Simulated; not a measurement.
## Trial structures of Zr₃SeS₂: starts and ends

Level of theory: DFT PBE, scalar-relativistic, plane waves, PAW. All cells share a 420 eV cutoff and Γ-centred k meshes spaced at most about 0.3 Å⁻¹ (about 0.25 or finer for metals, 2π included). No spin polarisation in the final relaxations.

Each guess was relaxed in cell and atoms at zero pressure, within the symmetry of its start. These are static total energies at zero pressure. Coordination counts S or Se atoms around Zr (for each partner element, those within 1.25 times its shortest distance or 1.15 times the sum of covalent radii, where it is the nearest in units of that sum or under 1.3; a plus sign parts groups by distance over the sum of covalent radii; a slash parts the counts of unlike sites).

```tsv
guess	made from	start group	V start (Å³/atom)	end group	V end (Å³/atom)	coordination at the end	gap on mesh (eV)	E over the lowest end (meV/atom)
1	LaAl3Pd2 type	P6/mmm	21.8	P6/mmm	21.1	Zr 4+4	0	500
2	random cell	Cmmm	22.3	?	?	?	?	?
3	Mg3HgAu2 type	P4/mmm	19.7	P4/mmm	17.5	Zr 8	0	103
4	Lu2Ga3Cu type	P3m1	20.2	P-6m2	18.6	Zr 6	0	0
```

Guess 2 as it starts:

```
CELL_PARAMETERS angstrom
3.27679 -4.16362 0.00000
3.27679 4.16362 0.00000
0.00000 0.00000 4.90175
ATOMIC_POSITIONS crystal
Zr 0.00000 0.50000 0.00000
Zr 0.50000 0.00000 0.00000
Zr 0.50000 0.50000 0.50000
Se 0.00000 0.00000 0.50000
S 0.22192 0.77808 0.50000
S 0.77808 0.22192 0.50000
```

Task: Fill in the missing row: what does this guess relax into, and where does it rank?

Result: It ends in space group Cmmm (No. 65), with a = 6.238 Å, b = 11.330 Å, c = 3.853 Å, 22.7 Å³/atom and no gap. It lies 0.67 eV/atom over the lowest end, above guess 1 and so the highest of the set. Counting S or Se atoms around Zr, this end has Zr 2+2/4+4 and the lowest (guess 4) has Zr 6.

```
Zr Se S
1.0
     3.11889   -5.66484    0.00000
     3.11889    5.66484    0.00000
     0.00000    0.00000    3.85317
Zr Se S
3 1 2
Direct
  0.00000 0.50000 0.00000
  0.50000 0.00000 0.00000
  0.50000 0.50000 0.50000
  0.00000 0.00000 0.50000
  0.28142 0.71858 0.50000
  0.71858 0.28142 0.50000
```

The zero of energy is the elements' standard structures at the same level; no fitted shifts are applied.

Task: Is the lowest end bound against the elements?

Result: Yes: its formation energy is −1.37 eV/atom. A negative formation energy is needed for stability but isn't enough: competing phases decide.

The reference forms of S and Se are held partly by dispersion forces, which this level lacks. With atoms moved at random, P-6m2 came back. Other cells relaxed within their symmetry can be saddle points. A lower structure may well exist outside this small set. Some candidate types were left out of the draw beforehand, so a known form may be missing.

Timing: 4 of the runs behind this (PBE cell relaxation; inputs of 6 atoms) needed 52 s to 2.8 min of wall time each, on one thread of Arm Neoverse V2. Launch command: `dft run input.yaml --threads 1 --pin off --max-ram 2560MiB --backend cpu --events-out ev --progress --plain --runs-dir out`. The hosts were shared with other jobs. The program was a development build.
